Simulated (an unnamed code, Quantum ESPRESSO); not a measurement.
# Thickness dependence of honeycomb SiC, part 2 of 7

What does each added layer of honeycomb SiC bring in screening, and what does it do to the gap?

Quantum ESPRESSO 7.5; plane-wave DFT, PBE, GBRV ultrasoft pseudopotentials; geometry by the unnamed code with PAW datasets.

So far: The starting structure; Geometry from the unnamed code, 1 layer.

## Step 3: Ground state, 1 layer: no field

The zero-field run is the reference. tefield and dipfield are on already, so that all runs share k-points and boundary.

Level of this step: plane-wave DFT, PBE, GBRV ultrasoft pseudopotentials (Quantum ESPRESSO 7.5).

The input, n1.f0.in:

```
&control
  prefix = 'n1.f0'
  outdir = './out'
  pseudo_dir = './pseudo'
  calculation = 'scf'
  tprnfor = .true.
  tefield = .true.
  dipfield = .true.
/
&system
  ibrav = 0
  nat = 2
  ntyp = 2
  ecutwfc = 40
  ecutrho = 200
  occupations = 'smearing'
  smearing = 'fd'
  degauss = 0.004
  edir = 3
  emaxpos = 0.97
  eopreg = 0.04
  eamp = 0.0
  nbnd = 8
/
&electrons
  conv_thr = 1e-09
  mixing_beta = 0.4
  electron_maxstep = 120
  mixing_mode = 'plain'
/
ATOMIC_SPECIES
  C   12.0110  c_pbe_v1.2.uspp.F.UPF
  Si  28.0850  si_pbe_v1.uspp.F.UPF
CELL_PARAMETERS angstrom
  3.09662584232091 0.00000000000000 0.00000000000000
  -1.54831292116046 2.68175664546530 -0.00000000000000
  0.00000000000000 0.00000000000000 17.00000000000000
ATOMIC_POSITIONS crystal
  C   0.666666666667 0.333333333333 0.499999287030
  Si  0.333333333333 0.666666666667 0.500000712970
K_POINTS automatic
  12 12 1 0 0 0
```

Launch:

```
$ OMP_NUM_THREADS=1 mpirun -n 2 pw.x -nk 2 -in n1.f0.in > n1.f0.out
```

The log of the run:

```text
Program PWSCF v.7.5 starts
[citation notice left out]

     Parallel version (MPI & OpenMP), running on       2 processor cores
     Number of MPI processes:                 2
     Threads/MPI process:                     1

     MPI processes distributed on     1 nodes
[...]
Current dimensions of program PWSCF are:
     Max number of different atomic species (ntypx) = 10
     Max number of k-points (npk) =  40000
     Max angular momentum in pseudopotentials (lmaxx) =  4
     Presently no symmetry can be used with electric field

     K-points division:     npool     =       2
     Subspace diagonalization in iterative solution of the eigenvalue problem:
     a serial algorithm will be used

     G-vector sticks info
     --------------------
     sticks:   dense  smooth     PW     G-vecs:    dense   smooth      PW
     Sum         475     379    121                45535    32583    6435

     Using Slab Decomposition

     bravais-lattice index     =            0
     lattice parameter (alat)  =       5.8518  a.u.
     unit-cell volume          =     952.6944 (a.u.)^3
     number of atoms/cell      =            2
     number of atomic types    =            2
     number of electrons       =         8.00
     number of Kohn-Sham states=            8
     kinetic-energy cutoff     =      40.0000  Ry
     charge density cutoff     =     200.0000  Ry
     scf convergence threshold =      1.0E-09
     mixing beta               =       0.4000
     number of iterations used =            8  plain     mixing
     Exchange-correlation= SLA  PW   PBE  PBE
                           (   1   4   3   4   0   0   0)

     celldm(1)=   5.851775  celldm(2)=   0.000000  celldm(3)=   0.000000
     celldm(4)=   0.000000  celldm(5)=   0.000000  celldm(6)=   0.000000

     crystal axes: (cart. coord. in units of alat)
               a(1) = (   1.000000   0.000000   0.000000 )
               a(2) = (  -0.500000   0.866025  -0.000000 )
               a(3) = (   0.000000   0.000000   5.489846 )

     reciprocal axes: (cart. coord. in units 2 pi/alat)
               b(1) = (  1.000000  0.577350 -0.000000 )
               b(2) = (  0.000000  1.154701  0.000000 )
               b(3) = ( -0.000000  0.000000  0.182154 )

     PseudoPot. # 1 for C  read from file:
     ./pseudo/c_pbe_v1.2.uspp.F.UPF
     Pseudo is Ultrasoft + core correction, Zval =  4.0
     Generated by new atomic code, or converted to UPF format
     Using radial grid of  721 points,  4 beta functions with:
                l(1) =   0
                l(2) =   0
                l(3) =   1
                l(4) =   1
     Q(r) pseudized with  8 coefficients,  rinner =    1.100   1.100   1.100

     PseudoPot. # 2 for Si read from file:
     ./pseudo/si_pbe_v1.uspp.F.UPF
     Pseudo is Ultrasoft + core correction, Zval =  4.0
     Generated by new atomic code, or converted to UPF format
     Using radial grid of  899 points,  6 beta functions with:
                l(1) =   0
                l(2) =   0
                l(3) =   1
                l(4) =   1
                l(5) =   2
                l(6) =   2
     Q(r) pseudized with  8 coefficients,  rinner =    0.900   0.900   0.900
                                                       0.900   0.900

     atomic species   valence    mass     pseudopotential
     C                 4.00    12.01100     C ( 1.00)
     Si                4.00    28.08500     Si( 1.00)

     No symmetry found

   Cartesian axes

     site n.     atom                  positions (alat units)
         1        C      tau(   1) = (   0.5000000   0.2886751   2.7449192  )
         2        Si     tau(   2) = (  -0.0000000   0.5773503   2.7449271  )

     number of k points=    74  Fermi-Dirac smearing, width (Ry)=  0.0040
                       cart. coord. in units 2pi/alat
        k(    1) = (   0.0000000   0.0000000   0.0000000), wk =   0.0138889
        k(    2) = (   0.0000000   0.0962250   0.0000000), wk =   0.0277778
        k(    3) = (   0.0000000   0.1924501   0.0000000), wk =   0.0277778
        k(    4) = (   0.0000000   0.2886751   0.0000000), wk =   0.0277778
        k(    5) = (   0.0000000   0.3849002   0.0000000), wk =   0.0277778
        k(    6) = (   0.0000000   0.4811252   0.0000000), wk =   0.0277778
        k(    7) = (   0.0000000  -0.5773503   0.0000000), wk =   0.0138889
        k(    8) = (   0.0833333   0.0481125   0.0000000), wk =   0.0277778
        k(    9) = (   0.0833333   0.1443376   0.0000000), wk =   0.0277778
        k(   10) = (   0.0833333   0.2405626   0.0000000), wk =   0.0277778
[...]
k(   74) = (  -0.5000000  -0.8660254   0.0000000), wk =   0.0138889

     Dense  grid:    45535 G-vectors     FFT dimensions: (  27,  27, 150)

     Smooth grid:    32583 G-vectors     FFT dimensions: (  24,  24, 135)

     Initial potential from superposition of free atoms

     starting charge       7.9993, renormalised to       8.0000

     negative rho (up, down):  4.249E-04 0.000E+00

     Adding external electric field

     Computed dipole along edir(3) :
        Dipole               -0.0000 Ry au,         -0.0000 Debye
        Dipole field         -0.0000 Ry au,

        Potential amp.        0.0000 Ry
        Total length         30.8403 bohr

     Starting wfcs are    8 randomized atomic wfcs

     Self-consistent Calculation

     iteration #  1     ecut=    40.00 Ry     beta= 0.40
     Davidson diagonalization with overlap
     ethr =  1.00E-02,  avg # of iterations =  5.5

     negative rho (up, down):  3.611E-04 0.000E+00

     Adding external electric field

     Computed dipole along edir(3) :
        Dipole                0.0000 Ry au,          0.0000 Debye
        Dipole field          0.0000 Ry au,

        Potential amp.       -0.0000 Ry
        Total length         30.8403 bohr

     total energy              =     -20.90405409 Ry
     estimated scf accuracy    <       0.69740592 Ry

     iteration #  2     ecut=    40.00 Ry     beta= 0.40
[...]
negative rho (up, down):  3.965E-04 0.000E+00

[...]
Dipole                0.0001 Ry au,          0.0003 Debye
[...]
total energy              =     -21.04143916 Ry
     estimated scf accuracy    <       0.01948486 Ry

     iteration #  3     ecut=    40.00 Ry     beta= 0.40
[...]
negative rho (up, down):  4.725E-04 0.000E+00

[...]
Dipole               -0.0001 Ry au,         -0.0003 Debye
[...]
total energy              =     -21.04258077 Ry
     estimated scf accuracy    <       0.00610883 Ry

     iteration #  4     ecut=    40.00 Ry     beta= 0.40
[...]
negative rho (up, down):  4.758E-04 0.000E+00

[...]
Dipole                0.0000 Ry au,          0.0001 Debye
[...]
total energy              =     -21.04326679 Ry
     estimated scf accuracy    <       0.00037760 Ry

     iteration #  5     ecut=    40.00 Ry     beta= 0.40
[...]
c_bands:  1 eigenvalues not converged
[...]
negative rho (up, down):  4.838E-04 0.000E+00

[...]
Dipole               -0.0002 Ry au,         -0.0006 Debye
[...]
total energy              =     -21.04326141 Ry
     estimated scf accuracy    <       0.00013047 Ry

     iteration #  6     ecut=    40.00 Ry     beta= 0.40
[...]
negative rho (up, down):  4.901E-04 0.000E+00

[...]
Dipole                0.0001 Ry au,          0.0002 Debye
[...]
total energy              =     -21.04329480 Ry
     estimated scf accuracy    <       0.00001307 Ry

     iteration #  7     ecut=    40.00 Ry     beta= 0.40
[...]
negative rho (up, down):  4.938E-04 0.000E+00

[...]
Dipole               -0.0000 Ry au,         -0.0001 Debye
[...]
total energy              =     -21.04329648 Ry
     estimated scf accuracy    <       0.00000181 Ry

     iteration #  8     ecut=    40.00 Ry     beta= 0.40
[...]
negative rho (up, down):  4.963E-04 0.000E+00

[...]
Dipole                0.0000 Ry au,          0.0000 Debye
[...]
total energy              =     -21.04329679 Ry
     estimated scf accuracy    <       0.00000020 Ry

     iteration #  9     ecut=    40.00 Ry     beta= 0.40
[...]
negative rho (up, down):  4.974E-04 0.000E+00

[...]
Dipole                0.0000 Ry au,          0.0000 Debye
[...]
total energy              =     -21.04329685 Ry
     estimated scf accuracy    <       0.00000002 Ry

     iteration # 10     ecut=    40.00 Ry     beta= 0.40
[...]
negative rho (up, down):  4.980E-04 0.000E+00

[...]
Dipole                0.0000 Ry au,          0.0000 Debye
[...]
total energy              =     -21.04329686 Ry
     estimated scf accuracy    <          1.6E-09 Ry

     iteration # 11     ecut=    40.00 Ry     beta= 0.40
[...]
negative rho (up, down):  4.990E-04 0.000E+00

[...]
Dipole                0.0000 Ry au,          0.0000 Debye
[...]
End of self-consistent calculation

          k = 0.0000 0.0000 0.0000 (  4031 PWs)   bands (ev):

   -16.5694  -6.6515  -4.2289  -4.2289   0.1732   1.7682   1.8616   3.1306

          k = 0.0000 0.0962 0.0000 (  4023 PWs)   bands (ev):

   -16.4554  -6.5319  -4.7292  -4.3647   0.3614   1.8994   2.0137   3.2999

          k = 0.0000 0.1925 0.0000 (  4038 PWs)   bands (ev):

   -16.1170  -6.1771  -5.9293  -4.7010   0.7998   2.2688   2.4302   3.2683

          k = 0.0000 0.2887 0.0000 (  4046 PWs)   bands (ev):

   -15.5681  -7.4034  -5.6015  -5.0988   1.2504   2.5337   2.7263   3.3340

          k = 0.0000 0.3849 0.0000 (  4082 PWs)   bands (ev):

   -14.8446  -8.8896  -5.4455  -4.8448   1.2669   1.5127   3.1669   4.2748

          k = 0.0000 0.4811 0.0000 (  4088 PWs)   bands (ev):

   -14.0575 -10.1677  -5.6749  -4.0305   0.2613   1.0507   4.2009   5.3986

[...]
the Fermi energy is    -1.6485 ev

!    total energy              =     -21.04329685 Ry
     estimated scf accuracy    <          5.7E-10 Ry
     smearing contrib. (-TS)   =      -0.00000000 Ry
     internal energy E=F+TS    =     -21.04329685 Ry

     The total energy is F=E-TS. E is the sum of the following terms:
     one-electron contribution =    -111.37516669 Ry
     hartree contribution      =      57.15907267 Ry
     xc contribution           =      -7.95522379 Ry
     ewald contribution        =      41.12802096 Ry
     electric field correction =       0.00000000 Ry

     convergence has been achieved in  11 iterations

     negative rho (up, down):  4.990E-04 0.000E+00

     Forces acting on atoms (cartesian axes, Ry/au):

     atom    1 type  1   force =    -0.00000015    0.00000004    0.00000532
     atom    2 type  2   force =     0.00000015   -0.00000004   -0.00000532

     Total force =     0.000008     Total SCF correction =     0.000000

[...]
=------------------------------------------------------------------------------=
   JOB DONE.
=------------------------------------------------------------------------------=
```

Hardware: 2 MPI ranks of Arm Neoverse V1, shared host.

Numbers from this step:

| Item | Value |
| --- | --- |
| free energy | -286.3086 eV |
| Fermi energy | -1.649 eV |
| dipole along the normal | 0 e·Å |
| valence top, on the run's zero | -2.893 eV |
| conduction bottom, on the run's zero | -0.3454 eV |
| gap by band count | 2.548 eV |

The run needed 11 iterations to bring the estimated error under 1e-09 Ry.

## Step 4: Potential by pp.x, 1 layer

plot_num = 11 writes the bare and Hartree potential. It leaves out exchange and correlation, which fade slowly, so it flattens close to the surface.

The input, n1.f0.pot.in:

```
&inputpp
  prefix = 'n1.f0'
  outdir = './out'
  filplot = 'n1.f0.pot.dat'
  plot_num = 11
/
```

Launch:

```
$ OMP_NUM_THREADS=1 mpirun -n 2 pp.x -in n1.f0.pot.in > n1.f0.pot.out
```

The log of the run:

```text
[banner, memory and clock lines left out]
Program POST-PROC v.7.5 starts

          URL

     ./out/n1.f0.save/

     IMPORTANT: XC functional enforced from input :
     Exchange-correlation= PBE
                           (   1   4   3   4   0   0   0)
     Any further DFT definition will be discarded
     Please, verify this is what you really want

     negative rho (up, down):  4.990E-04 0.000E+00

     Adding external electric field

     Computed dipole along edir(3) :
        Dipole                0.0000 Ry au,          0.0000 Debye
        Dipole field          0.0000 Ry au,

        Potential amp.       -0.0000 Ry
        Total length         30.8403 bohr

     Calling punch_plot, plot_num =  11

     Adding external electric field

     Computed dipole along edir(3) :
        Dipole                0.0000 Ry au,          0.0000 Debye
        Dipole field          0.0000 Ry au,

        Potential amp.       -0.0000 Ry
        Total length         30.8403 bohr

     Writing data to file  n1.f0.pot.dat
     Message from routine chdens:
     namelist plot not found or invalid, exiting
```

This step gave:

* slope of the potential above: 2.58e-5 eV/Å
* upper vacuum line continued to the top atoms, over the valence top: 5.032 eV
* slope of the potential below: -2.34e-5 eV/Å
* lower vacuum line continued to the bottom atoms, over the valence top: 5.032 eV
* vacuum level at the upper face over the valence top of the mesh: 5.032 eV
* vacuum level at the lower face over the valence top of the mesh: 5.032 eV

Electrostatic potential energy of an electron, with the sawtooth; zero at the highest filled level of the SCF mesh. Potential energy, planar mean against z:

```tsv
z (Å)	potential energy, planar mean (eV)
0.0	5.03
0.5	5.03
1.0	5.03
1.5	5.03
2.0	5.03
2.5	5.03
3.0	5.03
3.5	5.03
4.0	5.03
4.5	5.03
5.0	5.03
5.5	5.02
6.0	4.99
6.5	4.84
7.0	4.20
7.5	1.51
8.0	-8.77
8.5	-20.6
9.0	-8.77
9.5	1.51
10.0	4.20
10.5	4.84
11.0	4.99
11.5	5.02
12.0	5.03
12.5	5.03
13.0	5.03
13.5	5.03
14.0	5.03
14.5	5.03
15.0	5.03
15.5	5.03
16.0	5.03
16.5	5.03
```

## Step 5: SCF with pw.x, 1 layer: field 0.1 V/Å

eamp is the field in Hartree atomic units (1 a.u. = 51.42 V/Å). With dipfield on, it is the field in the vacuum beside an isolated sheet. The run starts from the density of the one before.

n1.f1.in is the input of step 3 with these lines changed:

```diff
@@ -1,3 +1,3 @@
 &control
-  prefix = 'n1.f0'
+  prefix = 'n1.f1'
   outdir = './out'
@@ -21,3 +21,3 @@
   eopreg = 0.04
-  eamp = 0.0
+  eamp = 0.00194469
   nbnd = 8
@@ -29,2 +29,3 @@
   mixing_mode = 'plain'
+  startingpot = 'file'
 /
```

Launch:

```
$ cp -r out/n1.f0.save out/n1.f1.save
$ OMP_NUM_THREADS=1 mpirun -n 2 pw.x -nk 2 -in n1.f1.in > n1.f1.out
```

The log of the run:

```text
[banner, memory and clock lines left out]
Program PWSCF v.7.5 starts
[...]
number of electrons       =         8.00
     number of Kohn-Sham states=            8
     kinetic-energy cutoff     =      40.0000  Ry
     charge density cutoff     =     200.0000  Ry
[...]
number of k points=    74  Fermi-Dirac smearing, width (Ry)=  0.0040
[...]
Dense  grid:    45535 G-vectors     FFT dimensions: (  27,  27, 150)
[...]
The initial density is read from file :
[...]
negative rho (up, down):  4.990E-04 0.000E+00
[...]
Starting wfcs are    8 randomized atomic wfcs
[...]
negative rho (up, down):  4.990E-04 0.000E+00
[...]
estimated scf accuracy    <       0.00047850 Ry
[...]
negative rho (up, down):  4.992E-04 0.000E+00
[...]
estimated scf accuracy    <       0.00013207 Ry
[...]
negative rho (up, down):  4.993E-04 0.000E+00
[...]
estimated scf accuracy    <       0.00000059 Ry
[...]
negative rho (up, down):  4.991E-04 0.000E+00
[...]
estimated scf accuracy    <       0.00000026 Ry
[...]
negative rho (up, down):  4.990E-04 0.000E+00
[...]
estimated scf accuracy    <       0.00000001 Ry
[...]
negative rho (up, down):  4.989E-04 0.000E+00
[...]
estimated scf accuracy    <          1.1E-09 Ry
[...]
negative rho (up, down):  4.988E-04 0.000E+00
[...]
Computed dipole along edir(3) :
        Dipole                0.0238 Ry au,          0.0605 Debye
        Dipole field          0.0003 Ry au,
        E field amplitude [Ha a.u.]:  1.9447E-03
        Potential amp.        0.1006 Ry
        Total length         30.8403 bohr
[...]
the Fermi energy is    -1.5011 ev
!    total energy              =     -21.04334310 Ry
     estimated scf accuracy    <          7.3E-11 Ry
     smearing contrib. (-TS)   =      -0.00000000 Ry
     internal energy E=F+TS    =     -21.04334310 Ry
[...]
one-electron contribution =    -111.37487420 Ry
     hartree contribution      =      57.15879832 Ry
     xc contribution           =      -7.95520314 Ry
     ewald contribution        =      41.12802096 Ry
     electric field correction =      -0.00008505 Ry
     convergence has been achieved in   7 iterations
     negative rho (up, down):  4.988E-04 0.000E+00
[...]
Total force =     0.001288     Total SCF correction =     0.000018
[...]
```

Hardware: 2 MPI ranks.

Numbers from this step:

| Quantity | Value |
| --- | --- |
| free energy | -286.3093 eV |
| Fermi energy | -1.501 eV |
| dipole along the normal | 0.01260 e·Å |
| valence top, on the run's zero | -2.879 eV |
| conduction bottom, on the run's zero | -0.3319 eV |
| gap by band count | 2.547 eV |

## Step 6: Potential by pp.x, 1 layer

The input, n1.f1.pot.in:

```
&inputpp
  prefix = 'n1.f1'
  outdir = './out'
  filplot = 'n1.f1.pot.dat'
  plot_num = 11
/
```

Launch:

```
$ OMP_NUM_THREADS=1 mpirun -n 2 pp.x -in n1.f1.pot.in > n1.f1.pot.out
```

This step gave:

- slope of the potential above: 0.1000 eV/Å
- upper vacuum line continued to the top atoms, over the valence top: 4.896 eV
- slope of the potential below: 0.09997 eV/Å
- lower vacuum line continued to the bottom atoms, over the valence top: 5.170 eV

The slope in the vacuum is 0.100 eV/Å for an applied 0.10 V/Å, as it should be.

(Continued in part 3 of 7.)

[Logs are printed without paths, hosts, clocks, repeated set-up lines and the standing remarks that a program may print on its own settings, such as how far it seeks lower states.]

[Hosts, paths, dates, database ids (printed as entryN), source tags and the programs' standing remarks are cut or masked in the printed files.]

[Maps of the electrostatic potential energy from the unnamed code leave out the sawtooth potential of an applied field or a dipole correction, so their vacuum need not be flat; planar profiles and work functions include it.]
